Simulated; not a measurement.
Si2P: from a guess to a relaxed structure

Computed with DFT PBE, scalar-relativistic, plane waves, PAW. Cutoff 420 eV, Gaussian smearing, Γ-centred meshes. Cell and atoms relax first on a coarse mesh, the cell is then made exact in the group found at 0.06 to 0.08 Å, and last on a converged mesh; the steps can't lower the symmetry of their start. No spin polarisation.

A trial structure of Si2P was built thus: species swapped into a database cell of TeSe2 (C2, No. 5), with P on the Te sites and Si on the Se sites. The dimensions are guesses.

Space group C2 (No. 5). a = 6.641 Å, b = 3.589 Å, c = 4.340 Å, α = 90.00°, β = 91.59°, γ = 90.00°
```tsv
atom	site	symmetry	x	y	z
Si	4c	1	0.8910	0.8769	0.8402
P	2b	2	0.0000	0.2462	0.5000
```

Formation energies are uncorrected and refer to the elements' standard structures at the same level. The references include black phosphorus.

Problem. Which structure results?

Solution. The symmetry goes from C2 (No. 5) to P-3m1 (No. 164). The end has the anti-cadmium iodide type. The volume per atom shrinks by 8.9 %, from 17.2 to 15.7 Å³. The shortest distance goes from 1.98 Å (Si–Si) to 2.48 Å (Si–P). The end is written in a standard setting, so origin, axes and order of atoms can differ from the start's. Conventional cell: a = 3.476 Å, c = 4.502 Å. Si is surrounded by 3 P at 2.48 Å and 3 Si at 2.56 Å; P is surrounded by 6 Si at 2.48 Å.

```
Si P
1.0
     3.47619    0.00000    0.00000
    -1.73809    3.01047    0.00000
     0.00000    0.00000    4.50168
Si P
2 1
Direct
  0.66667 0.33333 0.82319
  0.33333 0.66667 0.17681
  0.00000 0.00000 0.50000
```

Problem. How does it come out in energy, and is it a metal?

Solution.

| Property | Result |
| --- | --- |
| Formation energy | +0.18 eV/atom |
| Gap on the 12×12×8 mesh of the 3-atom cell | 0 eV (a metal) |

The separate elements lie lower, so it is unstable against them.

The last run used Gaussian smearing of 0.10 eV. An odd number of electrons in the primitive cell allows no gap without spin; a larger cell or a magnetic state could open one. The cell is a metal run without spin; a magnetic state may lie lower. The reference form of P is held partly by dispersion forces, which this level lacks. A structure relaxed within its symmetry needn't be a true minimum. Another cell of the same search, in P-3m1, lies 243 meV/atom lower, so this cell isn't the stable form at this level.

Timing: 3 of the runs behind this (PBE cell relaxation; inputs of 3 to 6 atoms) needed 16 to 65 s of wall time each, on one thread of Intel Xeon Platinum 8488C (Sapphire Rapids). Launch command: `dft run input.yaml --threads 1 --pin off --max-ram 2560MiB --backend cpu --events-out ev --progress --plain --runs-dir out`. The hosts were shared, so the times are rough. The program was a development build.
